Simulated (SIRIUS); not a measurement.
## Ge2Mo in SIRIUS: the effect of functional

Crystal: Ge2Mo.

```
CELL_PARAMETERS angstrom
2.92008 0.00000 0.00000
0.00000 2.92008 0.00000
0.00000 0.00000 6.76668
ATOMIC_POSITIONS crystal
Ge 0.00000 0.00000 0.19090
Ge 0.00000 0.00000 0.80910
Mo 0.00000 0.00000 0.50000
```

The cell was built by a generator and needn't be a form met in nature.

Alike in all runs:

| Item | Value |
| --- | --- |
| Program | SIRIUS 7.12.0 |
| Task | single point |
| Potentials or basis | PseudoDojo 0.4.1 PBE standard (scalar relativistic) |
| Cutoff | 1102 eV |
| Density cutoff | 4408 eV |
| k mesh | 5 × 5 × 2 |
| Occupations | fermi-dirac, width 0.05 eV |
| Spin | no spin polarisation |

```csv
functional,pressure (GPa),largest force (eV/Å)
LDA,16.1,6.94
PBE,23.4,7.50
PBEsol,19.0,7.26
RPBE,25.8,7.67
revPBE,25.1,7.62
BLYP,29.5,7.48
PW91,23.5,7.46
AM05,?,?
xPBE,24.8,7.62
HCTH407,22.8,7.04
KT2,17.7,7.18
```

Problem. What does the run with functional AM05 give?

Solution. Pressure 18.4 GPa; largest force 7.22 eV/Å.

Caveats: all runs use coarse meshes; the potentials were made for another functional, which shifts forces and pressure (some runs); forces of over 1 eV/Å show positions far from the minimum, so gaps and moduli don't describe the material at rest (some runs); the pressure on the cell as given is tens of GPa (some runs).

Timing: 11 timed runs behind this (inputs of 3 atoms) needed 46 to 53 s of wall time each (median 49 s), on one thread of Intel Xeon Platinum 8259CL (Skylake/Cascade Lake). Among them: PBEsol single point, 46 s; PBE single point, 49 s; revPBE single point, 50 s; HCTH407 single point, 53 s. The times give a sense of scale, and aren't a controlled comparison. The hosts were shared with other jobs.
